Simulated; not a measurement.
An input:

```yaml
crystal:
  lattice:
    - [1.4036650962, -4.2805573323, 0.025193932]
    - [1.4036650962, 4.2805573323, 0.025193932]
    - [-0.0585440605, 0.0, 3.2762635616]
  atoms:
    - { symbol: Ga, position: [0.8677114022, 0.1322885978, 0.25] }
    - { symbol: Ga, position: [0.1322885978, 0.8677114022, 0.75] }
hamiltonian:
  xc: revpbe
  pseudopotentials:
    kind: paw
    paw:
      Ga: "pseudopotentials/Ga.paw"
basis:
  ecutwfc: 420
  fft_grid_basis: typed
kpoints:
  mp_grid: { grid: [19, 19, 16], shift: [0, 0, 0] }
magnetization:
  spin_polarized: false
scf:
  occupations: { method: fermi_dirac, width: 0.1 }
```

Output

```
Engine: dft, x86_64-unknown-linux-gnu
Pseudopotentials: kind: paw
Pseudopotential: Ga, paw, valence charge 13, recommended cutoff 420 eV (normal) 
Functional definition: revPBE
  parameter kappa = 1.245
  parameter beta = 0.06672455060314922
  exchange = pbe_x(kappa = kappa, mu = beta*pi^2/3)
  correlation = pbe_c(beta = beta)
Crystal: 2 atoms, lattice volume = 39.383 Å³
Basis set: ecut = 420 eV, 761 PW (Γ)
Bands: 17, of which v1, the nominal top of the filled ones, is band 13 counted from 1 (12 counted from 0)
Symmetry: 4 space group operations
Space group: C2/c (ITA 15), of the structure as read, at distance tolerance 3.4e-5 Å
k-points: 1530 of 5776
Non-local potential: Ga, projectors of the file, l = 0: 2, l = 1: 2, l = 2: 3, l = 3: 1
PAW form: soft (Blöchl's): semilocal exchange-correlation on the pseudo side does not see the compensation charge
PAW frozen core: Ga, regenerated for the run's functional, and the local potential with it (the file was generated under x = pbe(κ = 0.804, μ = 0.2195149727645171), c = pbe(β = 0.06672455060314922))
PAW one-centre angular grid: Ga, 590 points (default); XC on 64 Gauss nodes
Initial density: superposition of atomic densities (neutral atoms: chi_scale 0, normalization atom), corrected by the library's trained network
Initial wavefunctions: pseudopotential atomic-orbital guess
Functional: x = revpbe(κ = 1.245, μ = 0.2195149727645171), c = pbe(β = 0.06672455060314922)
SCF iter   1: F=—  HF=-7573.972510 eV  |F-HF|=—  |Δ(HF+E_count)|=         —  Δρ=3.10e-3  dr2=1.65e-3  ethr=1.77e-3  ⟨swp⟩=5.1  Hψ=119008  notcnv=0
SCF iter   2: F=—  HF=-7573.971674 eV  |F-HF|=—  |Δ(HF+E_count)|=   8.36e-4  Δρ=1.12e-3  dr2=5.19e-4  ethr=6.35e-6  ⟨swp⟩=2.0  Hψ=54910  notcnv=0
SCF iter   3: F=—  HF=-7573.971639 eV  |F-HF|=—  |Δ(HF+E_count)|=   3.53e-5  Δρ=8.17e-4  dr2=2.56e-4  ethr=2.00e-6  ⟨swp⟩=2.0  Hψ=43118  notcnv=0
SCF iter   4: F=—  HF=-7573.971639 eV  |F-HF|=—  |Δ(HF+E_count)|=   1.43e-7  Δρ=1.52e-4  dr2=1.65e-5  ethr=9.84e-7  ⟨swp⟩=1.9  Hψ=28720  notcnv=0
SCF iter   5: F=—  HF=-7573.971638 eV  |F-HF|=—  |Δ(HF+E_count)|=   8.51e-7  Δρ=4.09e-5  dr2=5.41e-7  ethr=6.36e-8  ⟨swp⟩=3.0  Hψ=46870  notcnv=0
SCF iter   6: F=-7573.971638 eV  HF=-7573.971638 eV  |F-HF|=5.87e-8  |Δ(HF+E_count)|=   3.20e-8  Δρ=1.45e-5  dr2=6.24e-8  ethr=3.85e-10  ⟨swp⟩=3.0  Hψ=70693  notcnv=0
SCF 1 converged in 6 iterations: F = -7573.971638 eV  dr2 = 6.24e-8
SCF converged after 6 iterations
Free energy (F): -7573.971638 eV
Harris-Foulkes:  -7573.971638 eV  (|F-HF|=5.87e-8)
Internal energy: -7573.944260 eV  (E = F + TS)
E sigma→0 (E₀):  -7573.957949 eV
Entropy (-TS):   -0.027378 eV (-13.689 meV/atom)
Fermi energy:    9.234073 eV
--- Per-component energies (eV) ---
  E_band       = -83.563485
  E_kinetic    = 228.513548
  E_local      = -3668.010658  (includes V_loc(G=0)·N_el)
  E_nonlocal   = 844.543800
  E_hartree    = 1718.815687
  E_xc         = -138.278720
  E_vxc        = -115.306193  (∫ρ·V_xc dr)
  E_paw        = -3979.628242  (= ΣΔE_a)
  E_vpaw       = -810.921598  (= ΣTr[D̂ρ^β])
  E_aug_tail   = -0.000229  (compensation charges beyond the density's cutoff)
  E_ewald      = -2579.720709
  E_core_change = -0.178738  (= ΣΔE_core)
  E_smearing   = -0.027378  (= −TS)
  E_closure    = -0.000000  (closes the sum)
  Σ components = -7573.971638   (vs F -7573.971638, Δ=0.00e0)
```

The run behind this (2 atoms in its input) needed 6.6 s of wall time on 2 threads (processor not recorded). The program was a development build.
